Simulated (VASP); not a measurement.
# VASP 6.6.1 run: Mg2Ge

INCAR

```
GGA = PE
LCHARG = .FALSE.
PREC = Accurate
LREAL = .FALSE.
EDIFF = 1E-7
ENCUT = 520
ISIF = 2
SIGMA = 0.02
ISMEAR = -1
IBRION = -1
LASPH = .TRUE.
NELECT = 17.98
NBANDS = 16
LWAVE = .FALSE.
NELM = 120
NSW = 0
```

KPOINTS

```
KPOINTS created by Atomic Simulation Environment
0
Gamma
8 8 8
0 0 0
```

POSCAR

```
Ge Mg
 1.0000000000000000
    -0.0000000000000000    3.1831012373925400    3.1831012373925400
     3.1831012373925400   -0.0000000000000000    3.1831012373925400
     3.1831012373925400    3.1831012373925400    0.0000000000000000
 Ge  Mg
   1   2
Cartesian
 -0.0000000000000000  0.0000000000000000  0.0000000000000000
  1.5915506186962700  1.5915506186962700  1.5915506186962700
  4.7746518560888083  4.7746518560888083  4.7746518560888083
```

The recommended PBE PAW datasets give the neutral cell 18 valence electrons.

Command

```
mpirun -np 1 vasp_std
```

OSZICAR

```
N       E                     dE             d eps       ncg     rms          rms(c)
DAV:   1     0.872999695965E+02    0.87300E+02   -0.82245E+03   984   0.178E+03
DAV:   2     0.282784430266E+01   -0.84472E+02   -0.81299E+02  1000   0.429E+02
DAV:   3    -0.855540339755E+01   -0.11383E+02   -0.11338E+02  1168   0.885E+01
DAV:   4    -0.888124645675E+01   -0.32584E+00   -0.32580E+00  1104   0.157E+01
DAV:   5    -0.888815972101E+01   -0.69133E-02   -0.69132E-02  1216   0.246E+00    0.323E+00
DAV:   6    -0.850239080751E+01    0.38577E+00   -0.42443E-01  1144   0.343E+00    0.169E+00
DAV:   7    -0.842215707221E+01    0.80234E-01   -0.24621E-01  1128   0.303E+00    0.535E-01
DAV:   8    -0.842329478005E+01   -0.11377E-02   -0.19753E-02  1208   0.200E+00    0.123E-01
DAV:   9    -0.842312704298E+01    0.16774E-03   -0.16087E-03  1200   0.663E-01    0.309E-02
DAV:  10    -0.842314633614E+01   -0.19293E-04   -0.88795E-05  1080   0.598E-02    0.109E-02
DAV:  11    -0.842315414704E+01   -0.78109E-05   -0.16276E-05  1008   0.327E-02    0.412E-03
DAV:  12    -0.842315424407E+01   -0.97034E-07   -0.18834E-06  1240   0.142E-02    0.110E-03
DAV:  13    -0.842315416699E+01    0.77086E-07   -0.17825E-07  1024   0.267E-03
   1 F= -.84231542E+01 E0= -.84228738E+01  d E =-.560701E-03
```

From OUTCAR

```
k-points           NKPTS =     29   k-points in BZ     NKDIM =     29   number of bands    NBANDS=     16

   NELECT =      17.9800    total number of electrons

   dimension x,y,z NGX =    36 NGY =   36 NGZ =   36
   dimension x,y,z NGXF=    72 NGYF=   72 NGZF=   72

  energy-cutoff  :      520.00
  volume of cell :       64.50
      direct lattice vectors                 reciprocal lattice vectors
     0.000000000  3.183101237  3.183101237    -0.157079515  0.157079515  0.157079515
     3.183101237  0.000000000  3.183101237     0.157079515 -0.157079515  0.157079515
     3.183101237  3.183101237  0.000000000     0.157079515  0.157079515 -0.157079515

 k-points in reciprocal lattice and weights: KPOINTS created by Atomic Simulation Env
   0.00000000  0.00000000  0.00000000       0.002
   0.12500000  0.00000000  0.00000000       0.016
   0.25000000  0.00000000  0.00000000       0.016
   0.37500000  0.00000000  0.00000000       0.016
   0.50000000  0.00000000  0.00000000       0.008
   0.12500000  0.12500000  0.00000000       0.012
   0.25000000  0.12500000  0.00000000       0.047
   0.37500000  0.12500000  0.00000000       0.047
   ...

 E-fermi :   3.4877

 k-point     1 :       0.0000    0.0000    0.0000
  band No.  band energies     occupation
      1     -20.1275      2.00000
      2     -20.1275      2.00000
      3     -20.1275      2.00000
      4     -20.1091      2.00000
      5     -20.1091      2.00000
      6      -6.2061      2.00000
      7       3.5746      0.02560
      8       3.5746      0.02559
      9       3.5746      0.02559
     10       4.6673      0.00000
     11       6.4210      0.00000
     12       6.4210      0.00000
     13       6.4210      0.00000
     14       9.7036      0.00000
     15       9.7036      0.00000
     16       9.8018      0.00000

 k-point     2 :       0.1250    0.0000    0.0000
  band No.  band energies     occupation
      1     -20.1275      2.00000
      2     -20.1273      2.00000
      3     -20.1273      2.00000
      4     -20.1091      2.00000
      5     -20.1091      2.00000
      6      -6.0756      2.00000
      7       2.2332      2.00000
      8       3.4171      1.94306
      9       3.4171      1.94304
     10       5.2638      0.00000
     11       6.6989      0.00000
     12       6.6989      0.00000
     13       6.9035      0.00000
     14       8.9077      0.00000
     15       8.9077      0.00000
     16      10.1214      0.00000

 k-point     3 :       0.2500    0.0000    0.0000
  band No.  band energies     occupation
      1     -20.1274      2.00000
      2     -20.1269      2.00000
      3     -20.1269      2.00000
      4     -20.1090      2.00000
      5     -20.1090      2.00000
      6      -5.7106      2.00000
      7       0.5679      2.00000
      8       3.1288      2.00000
      9       3.1288      2.00000
     10       5.0185      0.00000
     11       6.8548      0.00000
     12       6.8548      0.00000
     13       8.3998      0.00000
     14       8.8768      0.00000
     15       8.8768      0.00000
     16       9.5279      0.00000

 ...

  Total        0.3595406      0.3595406      0.3595406     -0.0000000     -0.0000000      0.0000000
  in kB        8.9305283      8.9305283      8.9305283     -0.0000000     -0.0000000      0.0000000
  external PRESSURE =       8.9305283 kB  Pullay stress =       0.0000000 kB

 POSITION                                       TOTAL-FORCE (eV/Angst)
 -----------------------------------------------------------------------------------
      0.00000      0.00000      0.00000         0.000000      0.000000      0.000000
      1.59155      1.59155      1.59155        -0.000000     -0.000000     -0.000000
      4.77465      4.77465      4.77465         0.000000      0.000000      0.000000
 -----------------------------------------------------------------------------------
    total drift:                               -0.000000      0.000000      0.000000

  FREE ENERGIE OF THE ION-ELECTRON SYSTEM (eV)
  ---------------------------------------------------
  free  energy   TOTEN  =        -8.4231541670 eV

  energy  without entropy=       -8.4225934661  energy(sigma->0) =       -8.42287382
```

It converged. Results: pressure 0.9 GPa.

The cell is charged and sits in a uniform background.

On sound settings PBE gives a gap of 0.14 eV on its mesh and a pressure of 1.2 GPa for the intended cell.

The run took about 39 s on one core of a shared host (Intel Xeon Platinum 8488C) and held 0.2 GiB at most.
